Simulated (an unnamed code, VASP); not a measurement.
One calculation of Cr, two programs

The input POSCAR:

```
Cr
1.0
   -1.4149597590      1.4149597590      1.4149597590
    1.4149597590     -1.4149597590      1.4149597590
    1.4149597590      1.4149597590     -1.4149597590
Cr
1
Direct
    0.0000000000      0.0000000000      0.0000000000
```

Contents of INCAR.step1:

```
SYSTEM = Cr
ALGO = Normal
EDIFF = 1E-4
ENCUT = 520
GGA = PE
ISMEAR = 0
LASPH = .True.
LCHARG = .False.
LREAL = .False.
LWAVE = .True.
NBANDS = 12
NELM = 80
PREC = Accurate
SIGMA = 0.01
```

INCAR.step2

```
SYSTEM = Cr
ALGO = Normal
EDIFF = 1E-6
ENCUT = 520
ISIF = 2
ISMEAR = 0
ISTART = 1
LASPH = .True.
LCHARG = .False.
LMIXTAU = .True.
LREAL = .False.
LWAVE = .False.
METAGGA = R2SCAN
NBANDS = 12
NELM = 80
PREC = Accurate
SIGMA = 0.01
```

KPOINTS

```
k-points
0
Gamma
  15 15 15
  0 0 0
```

Input for the unnamed code:

```yaml
crystal:
  lattice:
    - [-1.414959759, 1.414959759, 1.414959759]
    - [1.414959759, -1.414959759, 1.414959759]
    - [1.414959759, 1.414959759, -1.414959759]
  atoms:
    - { symbol: Cr, position: [0.0, 0.0, 0.0] }
hamiltonian:
  xc: r2scan
  pseudopotentials:
    kind: paw
    paw:
      Cr: "pseudopotentials/Cr.paw"
basis:
  ecutwfc: 500
  fft_grid_basis: typed
kpoints:
  mp_grid: { grid: [15, 15, 15], shift: [0, 0, 0] }
magnetization:
  spin_polarized: false
scf:
  occupations: { method: gaussian, width: 0.01 }
  lower_state_search: "off"
output:
  stress: true
```

Alike in both runs: task single point; functional r2SCAN; k mesh 15 × 15 × 15; occupations gaussian, width 0.01 eV; no spin polarisation.

|  | VASP | unnamed code |
| --- | --- | --- |
| version | VASP 6.6.1 | unnamed code |
| potentials or method | VASP PAW PBE potentials, release 64 (Cr_pv) | plane waves (500 eV) with PAW, scalar-relativistic |
| plane-wave cutoff (eV) | 520 | 500 |
| valence electrons in the cell | 12 | 14 |

|  | VASP | unnamed code | unnamed code less VASP |
| --- | --- | --- | --- |
| pressure (GPa) | 0.5 | -0.2 | -0.70 |

With one functional, cell and mesh, what is left measures potentials, basis and numerics. The two sets of potentials don't hold the same shells in valence.

Caveats: the PAW data sets were made with another functional, which shifts forces and pressure a little (VASP); the run has no spin polarisation. Spin polarisation is off, so any magnetic state and its effect on volume and gap are missing.

Run times:

|  | unnamed code | VASP |
| --- | --- | --- |
| wall time | 1.4 s | not given |
| run on | 2 threads | 1 core |
| processor | Arm Neoverse V1 | Intel Xeon 6975P-C |
| launch command | `dft run input.yaml --threads 2 --pin off --max-ram 5120MiB --backend cpu --events-out ev --progress --plain --runs-dir out` | `mpirun -np 1 vasp_std > vasp.out` |

Each time is that of a single run on a host shared with other jobs, which can slow it. A run may also have computed things that aren't shown. The unnamed code was a development build. These times show the scale of the cost.
